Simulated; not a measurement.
# Guessed and relaxed cells of BaGa2H2

The cell of BaGa2H2 is invented: species swapped into a database cell of GdAl2Ge2 (C2/m, No. 12), with Ba on the Gd sites, Ga on the Al sites and H on the Ge sites. The dimensions are guesses.

start.xyz

```xyz
5
Lattice="3.5480 -2.0764 0.0000 3.5480 2.0764 0.0000 -0.0253 0.0000 6.5541" Properties=species:S:1:pos:R:3 pbc="T T T"
Ba   -0.0127    0.0000    3.2771
Ga    2.3342    0.0000    5.6251
Ga    4.7364    0.0000    0.9291
H     2.3545    0.0000    1.5599
H     4.7161    0.0000    4.9942
```

The calculation used DFT PBE, scalar-relativistic, plane waves, PAW. Cutoff 420 eV, Gaussian smearing, Γ-centred meshes. Cell and atoms relax first on a coarse mesh, the cell is then made exact in the group found at 0.06 to 0.08 Å, and last on a converged mesh; the steps can't lower the symmetry of their start. No spin polarisation.

end.xyz

```xyz
5
Lattice="4.5525 0.0000 0.0000 -2.2763 3.9426 0.0000 0.0000 0.0000 4.9428" Properties=species:S:1:pos:R:3 pbc="T T T"
Ba    0.0000    0.0000    2.4714
Ga    2.2763    1.3142    0.1477
Ga    0.0000    2.6284    4.7951
H     2.2763    1.3142    1.8487
H     0.0000    2.6284    3.0941
```

The symmetry goes from C2/m (No. 12) to P-3m1 (No. 164). The volume per atom shrinks by 8.1 %, from 19.3 to 17.7 Å³. The shortest distance goes from 2.46 Å (Ga–H) to 1.70 Å (Ga–H). The end is written in a standard setting, so origin, axes and order of atoms can differ from the start's.

```json
{
  "Volume per atom": "17.74 Å³",
  "Density": "5.22 g/cm³",
  "Formation energy": "−0.45 eV/atom",
  "Gap on the 12×12×6 mesh of the 5-atom cell": "0 eV (a metal)"
}
```

Formation energies are uncorrected and refer to the elements' standard structures at the same level (H₂ as a molecule). It lies below the elements, which doesn't yet make it stable against other compounds or structures.

The last run used Gaussian smearing of 0.10 eV. With hydrogen, zero-point motion can shift formation energies by some tens of meV/atom. A later test with randomly moved atoms came back to the same energy, though modes that don't fit the test's cell weren't probed.

Run times: of two of the runs behind this (PBE cell relaxation; inputs of 5 atoms), the shorter took 43 s of wall time and the longer 63 s, on one thread of Arm Neoverse V2. Launch command: `dft run input.yaml --threads 1 --pin off --max-ram 2560MiB --backend cpu --events-out ev --progress --plain --runs-dir out`. The hosts were shared, and the program was a development build.
